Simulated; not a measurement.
## N started in the widest void in β-Si3N4, 43 atoms, charge 0 (first site at 0.068, 0.075, 0.448 in fractions of the cell)

All numbers come from an electronic-structure code (PAW, plane waves, no spin–orbit coupling) at the single k point (¼, ¼, ¼) without its symmetry partners. The atoms were relaxed with PBEsol in a fixed cell; other functionals are single points on those atoms unless said otherwise. The valence top and gap of the host come from its small cell on a dense mesh, with the band extrema sought between the mesh points, lined up by the mean potential, PBEsol gap 4.19 eV, HSE06 gap 5.76 eV.

Relaxed structure:

```cif
data_structure
_symmetry_space_group_name_H-M 'P 1'
_symmetry_Int_Tables_number 1
_cell_length_a 7.6247
_cell_length_b 7.6247
_cell_length_c 8.7313
_cell_angle_alpha 90.000
_cell_angle_beta 90.000
_cell_angle_gamma 120.000
_cell_volume 439.60
loop_
_atom_site_label
_atom_site_type_symbol
_atom_site_fract_x
_atom_site_fract_y
_atom_site_fract_z
_atom_site_occupancy
Si1 Si 0.17200 0.76718 0.08395 1
Si2 Si 0.16499 0.74410 0.41772 1
Si3 Si 0.17210 0.76735 0.75151 1
Si4 Si 0.23491 0.41243 0.08231 1
Si5 Si 0.21924 0.36259 0.41775 1
Si6 Si 0.23499 0.41253 0.75316 1
Si7 Si 0.59232 0.82912 0.08437 1
Si8 Si 0.58551 0.81746 0.41767 1
Si9 Si 0.59237 0.82915 0.75103 1
Si10 Si 0.82654 0.23247 0.25144 1
Si11 Si 0.82659 0.23248 0.58390 1
Si12 Si 0.82789 0.23562 0.91764 1
Si13 Si 0.76690 0.59652 0.25099 1
Si14 Si 0.76691 0.59653 0.58430 1
Si15 Si 0.76757 0.59796 0.91764 1
Si16 Si 0.41259 0.18295 0.24141 1
Si17 Si 0.41266 0.18314 0.59388 1
Si18 Si 0.40706 0.17712 0.91764 1
N1 N 0.33292 0.67039 0.08158 1
N2 N 0.32799 0.65181 0.41774 1
N3 N 0.33289 0.67044 0.75403 1
N4 N 0.66914 0.33511 0.25040 1
N5 N 0.66929 0.33517 0.58497 1
N6 N 0.66774 0.33713 0.91768 1
N7 N 0.32996 0.03005 0.08245 1
N8 N 0.29471 0.03686 0.41765 1
N9 N 0.33006 0.03013 0.75280 1
N10 N 0.97191 0.29984 0.08494 1
N11 N 0.96775 0.30788 0.41770 1
N12 N 0.97191 0.29977 0.75049 1
N13 N 0.70259 0.67671 0.08438 1
N14 N 0.69752 0.66776 0.41767 1
N15 N 0.70269 0.67682 0.75096 1
N16 N 0.66053 0.97001 0.25300 1
N17 N 0.66044 0.97001 0.58232 1
N18 N 0.66875 0.97366 0.91769 1
N19 N 0.02765 0.69507 0.24963 1
N20 N 0.02774 0.69534 0.58575 1
N21 N 0.02809 0.70080 0.91771 1
N22 N 0.32180 0.34866 0.24088 1
N23 N 0.32193 0.34885 0.59453 1
N24 N 0.30247 0.33382 0.91774 1
N25 N 0.11663 0.06668 0.41669 1
```

Chemical potentials μ are those of reference phases of the elements at zero temperature by the same functional (the usual solids, diamond for C, grey Sn, and the molecules H2, N2, O2, F2, Cl2, Br2 and S8).

```
functional  E(defect) − E(host) − Σ nμ + q·E_VBM (eV)  monopole (eV)  alignment (eV)  formation energy at E_F = VBM (eV)  moment (μB)                         wall time, shared host
    PBEsol                                       5.30           0.00            0.00                                5.30          1.0  60 s on 7 threads of Neoverse-V2 (relaxation)
```

Question: Estimate the formation energy and moment that HSE06 gives on these atoms.

Answer: 5.75 eV at E_F = VBM, moment 1.0 μB.

HSE06 one-electron levels near the gap (the ten most localised at most), from the host's valence top:

| level (eV) | spin | filling | atoms sharing it | element of the atom with most weight |
| --- | --- | --- | --- | --- |
| -0.25 | up | 1.00 | 8.7 | N |
| -0.21 | down | 1.00 | 4.9 | N |
| -0.20 | up | 1.00 | 8.4 | N |
| 0.09 | up | 1.00 | 4.8 | N |
| 0.44 | down | 1.00 | 3.4 | N |
| 3.69 | down | 0.00 | 2.2 | N |

All elements are taken at their own reference at once; growth conditions shift these energies, within the limits that competing phases set.

One k point and a cell of this size can leave errors of several tenths of an eV in such numbers.

The added nitrogen does not stay isolated in the void. It has bonded to a lattice nitrogen at about the length of an N–N single bond, while its nearest silicon contact is stretched and weak. The host nitrogen keeps its silicon neighbours, but at lengthened distances. The cost of 5.75 eV relative to N2 is therefore chemically reasonable: part of a very strong triple bond is exchanged for a single bond between two electron-rich atoms, plus strained Si–N contacts.

Nitrogen brings an odd number of electrons, and the moment of 1.0 μB fits one unpaired electron. The empty spin-down level at 3.69 eV, somewhat above mid-gap and confined to about two atoms, is probably the unfilled counterpart of a nitrogen p orbital with N–N antibonding character. The filled spin-down level at 0.44 eV, also mainly on nitrogen, suggests a lone pair lifted out of the valence band. The empty level makes electron capture plausible, but its position is not a charge-transition level, which would require the relaxed negative state.
